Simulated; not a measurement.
A single layer of IrO$_{2}$ after relaxation (a trial structure of the 1T type):

```yaml
crystal:
  lattice:
    - [3.13495, 0.00000, 0.00000]
    - [-1.56748, 2.71495, 0.00000]
    - [0.00000, 0.00000, 32.00000]
  periodic: [true, true, false]
  atoms:
    - { symbol: Ir, position: [0.00000, 0.00000, 0.50000] }
    - { symbol: O, position: [0.33333, 0.66667, 0.52812] }
    - { symbol: O, position: [0.66667, 0.33333, 0.47188] }
```

All numbers below come from DFT PBE+D3(BJ), scalar-relativistic, plane waves, PAW. Settings: cutoff 420 eV, Γ-centred mesh 18×18×1 on the computed 3-atom cell, Gaussian smearing of 0.10 eV; no spin polarisation. The sheet is isolated along c (Coulomb cut-off).

| Property | Result |
| --- | --- |
| Band gap on the sampled k points | none (metal) |
| Work function | 6.32 eV |
| Bader charges (e) | Ir1 1.65, O2 -0.83, O3 -0.83 |

Spin-orbit coupling is left out, which matters for the bands of heavy elements. Spin polarisation was left out, and a magnetic state may lie lower.

Cost: 1 run of about 0.7 core-minutes, on Intel Xeon 6975P-C (Granite Rapids) (shared hosts).